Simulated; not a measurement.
Method: DFT PBE, scalar-relativistic, plane waves, PAW. All cells share a 420 eV cutoff and Γ-centred k meshes spaced at most about 0.3 Å⁻¹ (about 0.25 or finer for metals, 2π included). Spin is collinear in cells that carry moments; the others ran without spin or lost their moments.

Each guess is relaxed in cell and atoms at zero pressure, on a coarse mesh first where it starts far from rest and then on a converged one. The steps can't lower the symmetry of the start, but it can rise. Energies are static (0 K, no zero-point motion).

Two unrelaxed guesses for Y2TaN3:

A.

Space group P6/mmm (No. 191). a = 5.398 Å, b = 5.398 Å, c = 3.815 Å, α = 90.00°, β = 90.00°, γ = 120.00°
| atom | site | symmetry | x | y | z |
| --- | --- | --- | --- | --- | --- |
| Y | 2c | -6m2 | 0.3333 | 0.6667 | 0.0000 |
| Ta | 1a | 6/mmm | 0.0000 | 0.0000 | 0.0000 |
| N | 3g | mmm | 0.5000 | 0.0000 | 0.5000 |

B.

Space group Cmmm (No. 65). a = 5.214 Å, b = 8.719 Å, c = 4.076 Å, α = 90.00°, β = 90.00°, γ = 90.00°
```
atom  site  symmetry       x       y       z
   Y    4f     ..2/m  0.2500  0.2500  0.5000
  Ta    2b       mmm  0.5000  0.0000  0.0000
   N    4i       m2m  0.5000  0.3389  0.0000
   N    2d       mmm  0.0000  0.0000  0.5000
```

Problem. Do they relax into the same structure? If not, which is lower?

Solution. No. B ends lower, by 0.53 eV/atom. A: P6/mmm at 16.0 Å³/atom → P6/mmm at 16.3 Å³/atom; B: Cmmm at 15.4 Å³/atom → Cmmm at 17.1 Å³/atom. Counting N atoms around Ta and Y (those within 1.25 times the shortest such distance or 1.15 times the sum of covalent radii, 1.27 where that leaves under three; a plus sign parts nearer from farther groups; the shortest distance is added where it exceeds 1.18 times the sum of covalent radii), the end of A has Y 6, Ta 12 from 3.4 Å and the end of B has Y 4+2, Ta 2. End of A. Conventional cell: a = 6.016 Å, c = 3.117 Å. Y has 6 N at 2.33 Å, 2 Y at 3.12 Å, 3 Y at 3.47 Å and 3 Ta at 3.47 Å; Ta has 2 Ta at 3.12 Å, 12 N at 3.39 Å and 6 Y at 3.47 Å; around N lie 4 Y at 2.33 Å, 6 N at 3.01–3.12 Å and 4 Ta at 3.39 Å. End of B. Conventional cell: a = 6.188 Å, b = 9.608 Å, c = 3.446 Å. Y is surrounded by 4 N at 2.36 Å, 2 N at 2.86 Å, 2 Y at 3.09 Å and 4 Ta at 3.34 Å; around Ta lie 2 N at 1.94 Å and 8 Y at 3.34 Å; around N on a site of symmetry m2m lie 1 Ta at 1.94 Å and 4 Y at 2.36 Å; 1 more site not described.

Ends held by symmetry can be saddle points. Neither end is the lowest form computed: that has Y and Ta ordered on rock salt sites, space group P-3m1 (No. 164) and lies 1.15 eV/atom below the better end. Spin–orbit coupling, which can matter for Ta, is left out. Another magnetic order may lie lower. Some types were kept out of the candidates beforehand, so the set may lack a known form.
